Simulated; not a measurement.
Method: DFT PBE, scalar-relativistic, plane waves, PAW. Settings: cutoff 420 eV, Γ-centred meshes spaced at most about 0.3 Å⁻¹, and about 0.25 Å⁻¹ or finer for metals (2π included), Gaussian smearing. No spin polarisation in the final relaxations.

These are static total energies at zero pressure. All come from trial cells, and lower structures may exist.

Question: Order these relaxed structures of Ta3AlN4 by energy, lowest first, with the energy over the lowest of them.
A.

```cif
data_structure
_symmetry_space_group_name_H-M 'P-6m2'
_symmetry_Int_Tables_number 187
_cell_length_a 2.9343
_cell_length_b 2.9343
_cell_length_c 11.2638
_cell_angle_alpha 90.000
_cell_angle_beta 90.000
_cell_angle_gamma 120.000
_cell_volume 83.99
loop_
_atom_site_label
_atom_site_type_symbol
_atom_site_symmetry_multiplicity
_atom_site_Wyckoff_symbol
_atom_site_fract_x
_atom_site_fract_y
_atom_site_fract_z
_atom_site_occupancy
Ta1 Ta 2 g 0.00000 0.00000 0.24252 1
Ta2 Ta 1 b 0.00000 0.00000 0.50000 1
Al1 Al 1 a 0.00000 0.00000 0.00000 1
N1 N 2 i 0.66667 0.33333 0.88607 1
N2 N 2 i 0.66667 0.33333 0.37138 1
```

B.

```cif
data_structure
_symmetry_space_group_name_H-M 'Cmmm'
_symmetry_Int_Tables_number 65
_cell_length_a 6.3411
_cell_length_b 8.6877
_cell_length_c 2.9782
_cell_angle_alpha 90.000
_cell_angle_beta 90.000
_cell_angle_gamma 90.000
_cell_volume 164.07
loop_
_atom_site_label
_atom_site_type_symbol
_atom_site_symmetry_multiplicity
_atom_site_Wyckoff_symbol
_atom_site_fract_x
_atom_site_fract_y
_atom_site_fract_z
_atom_site_occupancy
Ta1 Ta 2 a 0.00000 0.00000 0.00000 1
Ta2 Ta 4 f 0.25000 0.25000 0.50000 1
Al1 Al 2 b 0.50000 0.00000 0.00000 1
N1 N 4 i 0.50000 0.23326 0.00000 1
N2 N 4 h 0.28191 0.00000 0.50000 1
```

C.

```cif
data_structure
_symmetry_space_group_name_H-M 'P-3m1'
_symmetry_Int_Tables_number 164
_cell_length_a 2.9108
_cell_length_b 2.9108
_cell_length_c 11.2822
_cell_angle_alpha 90.000
_cell_angle_beta 90.000
_cell_angle_gamma 120.000
_cell_volume 82.78
loop_
_atom_site_label
_atom_site_type_symbol
_atom_site_symmetry_multiplicity
_atom_site_Wyckoff_symbol
_atom_site_fract_x
_atom_site_fract_y
_atom_site_fract_z
_atom_site_occupancy
Ta1 Ta 1 b 0.00000 0.00000 0.50000 1
Ta2 Ta 2 c 0.00000 0.00000 0.23770 1
Al1 Al 1 a 0.00000 0.00000 0.00000 1
N1 N 2 d 0.33333 0.66667 0.10432 1
N2 N 2 d 0.33333 0.66667 0.62930 1
```

D.

```cif
data_structure
_symmetry_space_group_name_H-M 'Pm-3m'
_symmetry_Int_Tables_number 221
_cell_length_a 4.3805
_cell_length_b 4.3805
_cell_length_c 4.3805
_cell_angle_alpha 90.000
_cell_angle_beta 90.000
_cell_angle_gamma 90.000
_cell_volume 84.05
loop_
_atom_site_label
_atom_site_type_symbol
_atom_site_symmetry_multiplicity
_atom_site_Wyckoff_symbol
_atom_site_fract_x
_atom_site_fract_y
_atom_site_fract_z
_atom_site_occupancy
Ta1 Ta 3 d 0.00000 0.00000 0.50000 1
Al1 Al 1 b 0.50000 0.50000 0.50000 1
N1 N 3 c 0.50000 0.50000 0.00000 1
N2 N 1 a 0.00000 0.00000 0.00000 1
```

Answer: A (0 meV/atom), C (53 meV/atom), B (86 meV/atom), D (249 meV/atom). Forms: A Ta and Al ordered on tungsten carbide sites, P-6m2; C P-3m1; B Ta and Al ordered on rock salt sites, Cmmm; D Ta and Al ordered on rock salt sites, Pm-3m. Counting N atoms around Al and Ta (those within 1.25 times the shortest such distance or 1.15 times the sum of covalent radii): A has Ta 6, Al 6; C has Ta 6, Al 6; B has Ta 6, Al 6; D has Ta 6, Al 6.

These runs have no spin–orbit coupling, which can matter for Ta. Cells relaxed within their symmetry can be saddle points. Some candidate types were left out of the draw beforehand, so a known form may be missing.

Run times: 4 of the runs behind this (PBE cell relaxation; inputs of 8 atoms) needed 22 s to 2.5 min of wall time each, on one thread of Arm Neoverse V1. Launch command: `dft run input.yaml --threads 1 --pin off --max-ram 2560MiB --backend cpu --events-out ev --progress --plain --runs-dir out`. The hosts were shared, and the program was a development build.
